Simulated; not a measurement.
# Bi2Te3 (R-3m): a single-point run

Aim: a sound single-point run of Bi2Te3 (R-3m). The structure is shown as the input types it.

Computed with an electronic-structure code (DFT PBE, scalar-relativistic, plane waves, PAW, unless a step's input says otherwise).

1 further run of the same task is left out (it didn't finish). Runs told in other sessions of the task aren't counted.

### Step 1. The system as given

The structure is trigonal, space group R-3m (No. 166). The conventional cell has a = 4.450 Å, b = 4.450 Å, c = 31.948 Å, α = 90.00°, β = 90.00°, γ = 120.00°. Bi (site symmetry 3m) has 6 Te at 3.09 to 3.29 Å in its first shell of neighbours. Around Te (site symmetry -3m) lie 6 Bi at 3.29 Å. Around Te (site symmetry 3m) lie 3 Bi at 3.09 Å.

As a file:

```cif
data_structure
_symmetry_space_group_name_H-M 'P 1'
_symmetry_Int_Tables_number 1
_cell_length_a 10.9550
_cell_length_b 10.9550
_cell_length_c 10.9550
_cell_angle_alpha 23.435
_cell_angle_beta 23.435
_cell_angle_gamma 23.435
_cell_volume 182.60
loop_
_atom_site_label
_atom_site_type_symbol
_atom_site_fract_x
_atom_site_fract_y
_atom_site_fract_z
_atom_site_occupancy
Bi1 Bi 0.39761 0.39761 0.39761 1
Bi2 Bi 0.60239 0.60239 0.60239 1
Te1 Te 0.00000 0.00000 0.00000 1
Te2 Te 0.21523 0.21523 0.21523 1
Te3 Te 0.78477 0.78477 0.78477 1
```

### Step 2. Input and run

input.yaml

```yaml
crystal:
  lattice:
    - [2.224806397586, 1.284492572525, 10.6494745158]
    - [-2.224806397586, 1.284492572525, 10.6494745158]
    - [0.0, -2.568985145099, 10.6494745158]
  atoms:
    - { symbol: Bi, position: [0.3976135335, 0.3976135335, 0.3976135335] }
    - { symbol: Bi, position: [0.6023864665, 0.6023864665, 0.6023864665] }
    - { symbol: Te, position: [0.0, 0.0, 0.0] }
    - { symbol: Te, position: [0.21523085, 0.21523085, 0.21523085] }
    - { symbol: Te, position: [0.78476915, 0.78476915, 0.78476915] }
basis:
  ecutwfc: 30
  ecutrho_ratio: 4
kpoints:
  mp_grid: { grid: [8, 8, 8] }
hamiltonian:
  xc: pbe
scf:
  occupations: { method: gaussian, width: 0.05 }
  max_iter: 80
output:
  forces: true
  stress: true
```

Launch:

```bash
$ dft run input.yaml --threads 4 --pin off --max-ram 7168MiB --backend cpu --events-out ev --progress --plain --runs-dir out
```

What happens when this is run?

The run converged and reported no error, with warnings (cutoff below recommended). It gives a pressure of -1349 GPa and a largest force of 17.7 eV/Å, which is large.

In the input, basis.ecutwfc is 30. The basis cutoff is far too low: the plane waves can't represent the orbitals near the cores. The potentials' recommended cutoff is 420 eV.

To check: set basis.ecutwfc to 420.

Cost: of two timed runs behind this (inputs of 5 atoms), the shorter took 0.79 s of wall time and the longer 51 s, on 4 threads of Arm Neoverse V2. Among them: PBE single point, 51 s. The hosts were shared, and the program was a development build.
